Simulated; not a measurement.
Input deck for the program, then the block of the output on the nuclei.

The cell is an entry of the Crystallography Open Database (COD), its atoms then relaxed with PBE in this cell.

```yaml
crystal:
  lattice:
    - [7.396, 0.0, 0.0]
    - [0.0, 7.93, 0.0]
    - [-3.6293588404, 0.0, 6.4992992244]
  atoms:
    - { symbol: Li, position: [0.7509616007, 0.0670500625, 0.8070749117] }
    - { symbol: Li, position: [0.2490383993, 0.5670500625, 0.6929250883] }
    - { symbol: Li, position: [0.2490383993, 0.9329499375, 0.1929250883] }
    - { symbol: Li, position: [0.7509616007, 0.4329499375, 0.3070749117] }
    - { symbol: Ta, position: [0.7482424624, 0.7603245399, 0.5070179783] }
    - { symbol: Ta, position: [0.2517575376, 0.2603245399, 0.9929820217] }
    - { symbol: Ta, position: [0.2517575376, 0.2396754601, 0.4929820217] }
    - { symbol: Ta, position: [0.7482424624, 0.7396754601, 0.0070179783] }
    - { symbol: Si, position: [0.2504649716, 0.610159829, 0.2586592833] }
    - { symbol: Si, position: [0.7495350284, 0.110159829, 0.2413407167] }
    - { symbol: Si, position: [0.7495350284, 0.389840171, 0.7413407167] }
    - { symbol: Si, position: [0.2504649716, 0.889840171, 0.7586592833] }
    - { symbol: O, position: [0.2488705826, 0.1707766415, 0.2467394561] }
    - { symbol: O, position: [0.7511294174, 0.6707766415, 0.2532605439] }
    - { symbol: O, position: [0.7511294174, 0.8292233585, 0.7532605439] }
    - { symbol: O, position: [0.2488705826, 0.3292233585, 0.7467394561] }
    - { symbol: O, position: [0.9440616283, 0.2595515181, 0.8535567946] }
    - { symbol: O, position: [0.0559383717, 0.7595515181, 0.6464432054] }
    - { symbol: O, position: [0.0559383717, 0.7404484819, 0.1464432054] }
    - { symbol: O, position: [0.9440616283, 0.2404484819, 0.3535567946] }
    - { symbol: O, position: [0.7352171345, 0.9892347735, 0.411541101] }
    - { symbol: O, position: [0.2647828655, 0.4892347735, 0.088458899] }
    - { symbol: O, position: [0.2647828655, 0.0107652265, 0.588458899] }
    - { symbol: O, position: [0.7352171345, 0.5107652265, 0.911541101] }
    - { symbol: O, position: [0.5582948447, 0.2446836992, 0.1459468836] }
    - { symbol: O, position: [0.4417051553, 0.7446836992, 0.3540531164] }
    - { symbol: O, position: [0.4417051553, 0.7553163008, 0.8540531164] }
    - { symbol: O, position: [0.5582948447, 0.2553163008, 0.6459468836] }
    - { symbol: O, position: [0.7584501245, 0.9921051979, 0.0665582824] }
    - { symbol: O, position: [0.2415498755, 0.4921051979, 0.4334417176] }
    - { symbol: O, position: [0.2415498755, 0.0078948021, 0.9334417176] }
    - { symbol: O, position: [0.7584501245, 0.5078948021, 0.5665582824] }
kpoints:
  mp_grid: { grid: [4, 3, 4] }
scf:
  occupations: { method: fermi_dirac, width: 0.02 }
hamiltonian:
  xc: r2scan
  pseudopotentials: { kind: paw }
output:
  forces: true
  stress: true
  populations: true
  efg:
    quadrupole_moments_barn: { Li: -0.0401, Ta: 3.17, O: -0.02558 }
    contact_densities: true
```

```sh
dft run input.yaml --threads 1 --pin off --max-ram 3072MiB --backend cpu --events-out ev --progress --plain --runs-dir out
```

Of the output, the block on the nuclei alone is shown; the set-up, the SCF iterations, energies, forces and stress are cut. One atom of each set with nearly equal values is shown.

```
--- PAW observables at the nuclei: V_zz in 10²¹ V/m², potentials from the cell's mean, atoms counted from 1 ---
  atom   1  Li V_zz =    -0.092997   η = 0.6519   by run symmetry: allowed   C_q = +0.0902 MHz
            electrostatic potential = -171.374685 V   contact ρ = 94.084164 e/Å³
  atom   5  Ta V_zz =    -9.976856   η = 0.8873   by run symmetry: allowed   C_q = -764.7286 MHz
            electrostatic potential = -14483.071549 V   contact ρ = 8150771.426014 e/Å³
  atom   9  Si V_zz =    -1.263687   η = 0.3112   by run symmetry: allowed
            electrostatic potential = -1357.596943 V   contact ρ = 12780.786822 e/Å³
  atom  13  O  V_zz =    -1.622795   η = 0.6344   by run symmetry: allowed   C_q = +1.0037 MHz
            electrostatic potential = -622.772888 V   contact ρ = 2151.572412 e/Å³
  atom  17  O  V_zz =    +5.723728   η = 0.3231   by run symmetry: allowed   C_q = -3.5402 MHz
            electrostatic potential = -622.637142 V   contact ρ = 2150.053244 e/Å³
  atom  21  O  V_zz =    +5.468294   η = 0.0409   by run symmetry: allowed   C_q = -3.3823 MHz
            electrostatic potential = -622.436813 V   contact ρ = 2150.507699 e/Å³
  atom  25  O  V_zz =    +5.566490   η = 0.3045   by run symmetry: allowed   C_q = -3.4430 MHz
            electrostatic potential = -622.619381 V   contact ρ = 2150.046182 e/Å³
  atom  29  O  V_zz =    +5.977784   η = 0.1541   by run symmetry: allowed   C_q = -3.6974 MHz
            electrostatic potential = -622.488848 V   contact ρ = 2150.082440 e/Å³
```

The run took 3.9 min of wall time (3.9 min of CPU time) and 1.9 GiB at its peak, on 1 thread of Arm Neoverse V1 (aarch64; 8 cores open to the job, memory cap 3.0 GiB, no GPU), a shared host with a load of 0.3 a core.

The largest force is 0.3 eV/Å, so the atoms aren't at the calculated equilibrium and relaxing them would move these values. Without spin–orbit coupling the gradients at and beside Ta can be off by some per cent, at some sites by more. With these PAW files V_zz is typically within 2 to 3 % of all-electron values, but misses above 10 % occur on Li, Ta.
